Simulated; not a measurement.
## Which arrangement of a defect in cubic perovskite CsPbCl3 is lowest?

Calculated with an electronic-structure code (density functional theory, PAW, plane waves); no spin–orbit coupling unless a column names it. Supercell Cs9Pb8Cl24, charge +1, a = 11.234 Å, b = 11.234 Å, c = 11.234 Å, α = 90.00°, β = 90.00°, γ = 90.00°, the single k point (¼, ¼, ¼) without its symmetry partners. All starts hold the same atoms, so total energies compare directly. Each was relaxed with PBEsol in a fixed cell; other functionals are single points on PBEsol atoms.

Starts (places in fractions of the cell):
- start 1: an added Cs started as a split pair with a Pb atom at (0.250, 0.250, 0.250)
- start 2: Cs started midway between two neighbours at (0.375, 0.375, 0.500)
- start 3: Cs started at a second open point at (0.250, 0.500, 0.500)
- start 4: Cs started in the widest void at (0.500, 0.750, 0.500)
- start 5: Cs started on a Cl site and Cl started in the widest void, 2.81 Å apart on the ideal sites at (0.250, 0.250, 0.500; 0.250, 0.500, 0.500)
- start 6: Cs started on a Pb site and Pb started in the widest void, 3.97 Å apart on the ideal sites at (0.250, 0.250, 0.250; 0.500, 0.250, 0.500)

Problem. Which start is likely to end lowest, and by about how much?

Solution. PBEsol: start 2, start 3, start 4, start 5 (one structure), by 0.62 eV over the next; HSE06: start 2, start 3, start 4, start 5 (one structure), by 0.82 eV over the next.

| start | PBEsol energy above the lowest (eV) | HSE06 energy above the lowest (eV) | moment (μB; PBEsol, HSE06) | nearest atoms at the end (Å) |
| --- | --- | --- | --- | --- |
| start 1 | 0.74 | 0.91 | 0 (no spin) | Cl 3.21, Cl 3.22, Cl 3.23, Cl 3.37 |
| start 2 | 0.01 | 0.00 | 0 (no spin) | Cl 3.33, Cl 3.34, Cl 3.35, Cl 3.36 |
| start 3 | 0.00 | 0.00 | 0 (no spin) | Cl 3.33, Cl 3.34, Cl 3.35, Cl 3.35 |
| start 4 | 0.00 | 0.00 | 0 (no spin) | Cl 3.33, Cl 3.33, Cl 3.35, Cl 3.36 |
| start 5 | 0.01 | 0.00 | 0 (no spin) | Cl 3.32, Cl 3.34, Cl 3.34, Cl 3.36 |
| start 6 | 0.62 | 0.82 | 0 (no spin) | Cl 3.15, Cl 3.16, Cl 3.21, Cl 3.33 |

The functionals agree on the lowest. By HSE06 the Boltzmann weight of the second against the lowest is about 8e-05 at 1000 K, before site counts and vibrations. In start 1, start 2, start 3, start 4, start 5, start 6 an atom moved over 1.2 Å, so the end is another structure than the start's name says.

Nearest atoms count from the first placed atom, else from the first vacant site. Each end is a point of small forces, not tested as a minimum, and a lower structure may exist that no start reached. The ideal cubic host may itself distort, and open points of one kind can be equal by symmetry.

Wall time of the runs with 41 atoms in the input: PBEsol relaxation (6 runs), 2.1 to 5.2 min each; HSE06 single point (6 runs), 3.8 to 4.2 min each. They ran on 7 threads of Arm Neoverse V2. Launch command: `dft run in.yaml --threads 7 --pin off --max-ram 13300MiB --runs-dir r --events-out ev --progress --plain`. This isn't a like-for-like benchmark. The machines were shared, so the times are rough. The program was a development build.
